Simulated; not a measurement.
Level of theory: DFT PBE, scalar-relativistic, plane waves, PAW. Several structures of ZrWSe3 were relaxed, and the powder pattern of one of them was computed from 10° to 70° in 2θ (λ = 1.5406 Å; lines under 1 % are left out).

Cu Kα1 powder pattern (kinematic, no thermal factors).
```
2θ (°)  relative intensity
 16.61                  38
 30.27                  16
 31.43                  42
 34.72                 100
 39.67                  53
 42.35                   8
 45.84                  52
 51.37                   9
 52.93                   5
 53.77                  38
 54.50                   5
 56.68                  10
 60.75                   2
 60.79                   7
 62.95                   2
 63.62                   6
 65.60                  16
 68.85                  10
 69.37                   9
```

Question: Which structure gives it?
A. Space group R-3 (No. 148), trigonal, a = 6.456 Å, c = 18.193 Å. Zr has 6 Se at 2.71–2.72 Å and 1 W at 2.90 Å; W has 6 Se at 2.58–2.59 Å and 1 Zr at 2.90 Å; around Se lie 2 W at 2.58–2.59 Å and 2 Zr at 2.71–2.72 Å.
B. Space group Cmcm (No. 63), orthorhombic, a = 3.487 Å, b = 12.334 Å, c = 9.285 Å. Zr is surrounded by 6 Se at 2.75–2.86 Å, 2 Se at 3.15 Å, 2 Zr at 3.49 Å and 2 W at 3.59 Å; W has 6 Se at 2.56–2.59 Å, 2 W at 3.49 Å and 2 Zr at 3.59 Å; Se on a site of symmetry m2m has 2 W at 2.59 Å and 2 Zr at 2.86 Å; 1 more site not described.
C. Space group P-3m1 (No. 164), trigonal, a = 3.431 Å, c = 24.061 Å. Around Zr lie 3 Se at 2.62 Å, 3 Zr at 3.21 Å and 6 Zr at 3.43 Å; W has 6 Se at 2.57 Å; Se on its first site is surrounded by 3 W at 2.57 Å; 2 more sites not described.
D. Space group P3m1 (No. 156), trigonal, a = 3.407 Å, c = 10.663 Å. Around Zr lie 3 Se at 2.62 Å, 3 Se at 2.95 Å and 6 Zr at 3.41 Å; W is surrounded by 6 Se at 2.55–2.66 Å; Se on its first site is surrounded by 3 Zr at 2.62 Å; 2 more sites not described.

Answer: D. Its strongest line, at 2θ = 34.72°, has d = λ/(2 sin θ) = 2.582 Å and is the (1 0 2) reflection of the conventional P3m1 cell with a = 3.407 Å, c = 10.663 Å. The others have their strongest lines at 40.8° (A); 39.0° (B); 11.0° (C).

The cells needn't be stable.
